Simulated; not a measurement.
An input:

```yaml
crystal:
  lattice:
    - [3.4338400211, 0.0, 0.0]
    - [0.0, 3.4338400211, 0.0]
    - [0.0, 0.0, 4.8627849825]
  atoms:
    - { symbol: Gd, position: [1.0, 1.0, 1.0], spin: 7.111 }
    - { symbol: Gd, position: [0.5, 0.5, 0.5], spin: -7.111 }
hamiltonian:
  xc: lda
  pseudopotentials:
    kind: paw
    paw:
      Gd: "pseudopotentials/Gd.paw"
basis:
  ecutwfc: 420
  fft_grid_basis: typed
kpoints:
  mp_grid: { grid: [12, 12, 9], shift: [0, 0, 0] }
magnetization:
  spin_polarized: true
scf:
  occupations: { method: fermi_dirac, width: 0.05 }
```

and its output:

```
Warning: the record states the generating functional pbe (its physics header spells it `PBE`), which answers neither for hamiltonian.xc's functional nor for the lda family's — results may be inconsistent (PPs are generated against a specific XC)
Engine: dft, x86_64-unknown-linux-gnu
Pseudopotentials: kind: paw
Pseudopotential: Gd, paw, valence charge 18, recommended cutoff 420 eV (normal) 
Functional definition: SPW92
  exchange = slater_x
  correlation = pw_c
Crystal: 2 atoms, lattice volume = 57.338 Å³
Basis set: ecut = 420 eV, 1101 PW (Γ)
Bands: 31, of which v1, the nominal top of the filled ones, is band 18 counted from 1 (17 counted from 0)
Symmetry: 16 space group operations
Space group: P4/mmm (ITA 123), of the structure as read, at distance tolerance 3.9e-5 Å
Magnetic group: BNS 123.350 (UNI 1010), of the structure as read, at distance tolerance 3.9e-5 Å
k-points: 140 of 1296
Non-local potential: Gd, projectors of the file, l = 0: 3, l = 1: 2, l = 2: 2, l = 3: 3
PAW form: soft (Blöchl's): semilocal exchange-correlation on the pseudo side does not see the compensation charge
PAW frozen core: Gd, regenerated for the run's functional, and the local potential with it (the file was generated under x = pbe(κ = 0.804, μ = 0.2195149727645171), c = pbe(β = 0.06672455060314922))
PAW one-centre angular grid: Gd, 590 points (default); XC on 64 Gauss nodes
Initial density: superposition of atomic densities (chi_scale 0.1, normalization cell)
Starting moments: Σ|m| = 14.222 μB on 2 of 2 sites
Starting magnetic order: antiferromagnet; a translation exchanges its spin sublattices: spin-degenerate at every k-point
Initial wavefunctions: pseudopotential atomic-orbital guess
Functional: x = slater, c = lda
iter 1 solved again at ethr=1.26e-3 eV; its pass at ethr=3.10e-3 eV (dr2=4.53e-1 eV) is discarded
SCF iter   1: F=—  HF=-18253.329197 eV  |F-HF|=—  |Δ(HF+E_count)|=         —  Δρ=2.18e-2 (↑2.18e-2 ↓2.18e-2)  dr2=4.43e-1  dr2_m=1.44e-1  M=0.000 μB ∫|m|=14.052 μB  β_m=0.30  ethr=1.26e-3  ⟨swp⟩=1.5  Hψ=21443  notcnv=0
Mixer restart at iter 1: flushing history
spin=Collinear: Kerker preconditioning applied to the charge; magnetization (m = ρ↑ − ρ↓) channel mixes plain (no charge-response kernel on spin).
SCF iter   2: F=—  HF=-18253.441525 eV  |F-HF|=—  |Δ(HF+E_count)|=   1.12e-1  Δρ=1.81e-2 (↑1.81e-2 ↓1.81e-2)  dr2=2.93e-1  dr2_m=1.06e-1  M=0.000 μB ∫|m|=14.103 μB  β_m=0.43  ethr=1.23e-3  ⟨swp⟩=2.0  Hψ=5595  notcnv=0
SCF iter   3: F=—  HF=-18253.654648 eV  |F-HF|=—  |Δ(HF+E_count)|=   2.13e-1  Δρ=8.10e-3 (↑8.10e-3 ↓8.10e-3)  dr2=8.02e-2  dr2_m=1.68e-2  M=0.000 μB ∫|m|=14.293 μB  β_m=0.54  ethr=8.15e-4  ⟨swp⟩=2.5  Hψ=9326  notcnv=0  defer=127
SCF iter   4: F=—  HF=-18253.707067 eV  |F-HF|=—  |Δ(HF+E_count)|=   5.24e-2  Δρ=2.14e-3 (↑2.14e-3 ↓2.14e-3)  dr2=3.41e-3  dr2_m=8.67e-4  M=0.000 μB ∫|m|=14.393 μB  β_m=0.77  ethr=2.23e-4  ⟨swp⟩=3.0  Hψ=10042  notcnv=0  defer=127
SCF iter   5: F=—  HF=-18253.710613 eV  |F-HF|=—  |Δ(HF+E_count)|=   3.55e-3  Δρ=5.14e-4 (↑5.14e-4 ↓5.14e-4)  dr2=5.18e-4  dr2_m=5.26e-5  M=0.000 μB ∫|m|=14.408 μB  β_m=0.88  ethr=9.46e-6  ⟨swp⟩=2.1  Hψ=9462  notcnv=0  defer=119
SCF iter   6: F=—  HF=-18253.710727 eV  |F-HF|=—  |Δ(HF+E_count)|=   1.14e-4  Δρ=1.02e-4 (↑1.02e-4 ↓1.02e-4)  dr2=1.37e-5  dr2_m=1.88e-6  M=0.000 μB ∫|m|=14.414 μB  β_m=0.94  ethr=1.44e-6  ⟨swp⟩=2.0  Hψ=7967  notcnv=0  defer=119
SCF iter   7: F=—  HF=-18253.710733 eV  |F-HF|=—  |Δ(HF+E_count)|=   5.96e-6  Δρ=2.53e-5 (↑2.53e-5 ↓2.53e-5)  dr2=5.92e-7  dr2_m=1.73e-7  M=0.000 μB ∫|m|=14.416 μB  β_m=0.97  ethr=3.80e-8  ⟨swp⟩=2.0  Hψ=6886  notcnv=0  defer=119
SCF iter   8: F=—  HF=-18253.710733 eV  |F-HF|=—  |Δ(HF+E_count)|=   1.36e-7  Δρ=8.51e-6 (↑8.51e-6 ↓8.51e-6)  dr2=1.26e-7  dr2_m=1.88e-8  M=0.000 μB ∫|m|=14.417 μB  β_m=0.94  ethr=1.64e-9  ⟨swp⟩=2.9  Hψ=6438  notcnv=0  defer=119
SCF iter   9: F=—  HF=-18253.710733 eV  |F-HF|=—  |Δ(HF+E_count)|=   3.22e-8  Δρ=2.66e-6 (↑2.66e-6 ↓2.66e-6)  dr2=5.79e-9  dr2_m=1.76e-9  M=0.000 μB ∫|m|=14.417 μB  β_m=0.97  ethr=3.51e-10  ⟨swp⟩=2.0  Hψ=6898  notcnv=0  defer=119
SCF iter  10: F=-18253.710733 eV  HF=-18253.710733 eV  |F-HF|=4.78e-9  |Δ(HF+E_count)|=   2.59e-8  Δρ=1.84e-6 (↑1.84e-6 ↓1.84e-6)  dr2=3.89e-9  dr2_m=7.51e-10  M=0.000 μB ∫|m|=14.417 μB  ethr=1.61e-11  ⟨swp⟩=1.2  Hψ=11991  notcnv=0
SCF 1 converged in 10 iterations: F = -18253.710733 eV  dr2 = 3.89e-9
SCF converged after 10 iterations
Magnetization: 0.0000 μB (18.0000 up, 18.0000 down)
Absolute magnetization: 14.4166 μB (∫|ρ↑−ρ↓|, with the PAW one-centre terms)
Spin contamination: 7.0691 ħ² per cell (⟨S²⟩ above its minimum at these occupations)
Per-site moments (μB) at R_I (Å): [(7.115590516344007, 1.41645900870375), (-7.115590516344007, 1.41645900870375)]
Free energy (F): -18253.710733 eV
Harris-Foulkes:  -18253.710733 eV  (|F-HF|=4.78e-9)
Internal energy: -18253.679239 eV  (E = F + TS)
E sigma→0 (E₀):  -18253.694986 eV
Entropy (-TS):   -0.031493 eV (-15.747 meV/atom)
Fermi energy:    14.005517 eV
--- Per-component energies (eV) ---
  E_band       = 13.666271
  E_kinetic    = 809.653741
  E_local      = -3939.119316  (includes V_loc(G=0)·N_el)
  E_nonlocal   = 596.340002
  E_hartree    = 1636.605474
  E_xc         = -462.939393
  E_vxc        = -505.435811  (∫ρ·V_xc dr)
  E_paw        = -12493.953594  (= ΣΔE_a)
  E_vpaw       = -220.988292  (= ΣTr[D̂ρ^β])
  E_aug_tail   = 0.000000  (compensation charges beyond the density's cutoff)
  E_ewald      = -4402.824220
  E_core_change = 2.558066  (= ΣΔE_core)
  E_smearing   = -0.031493  (= −TS)
  E_closure    = -0.000000  (closes the sum)
  Σ components = -18253.710733   (vs F -18253.710733, Δ=0.00e0)
```

Command:

```sh
dft run input.yaml --threads 4 --pin off --max-ram 8192MiB --backend cpu --events-out ev --progress --plain --runs-dir out
```

On 4 threads of Intel(R) Xeon(R) Processor @ 2.50GHz (Skylake/Cascade Lake) (shared host) this took about 35 s of wall time and 50 s of CPU time, with 0.64 GiB at the peak.

The f occupation was not exhaustively searched.
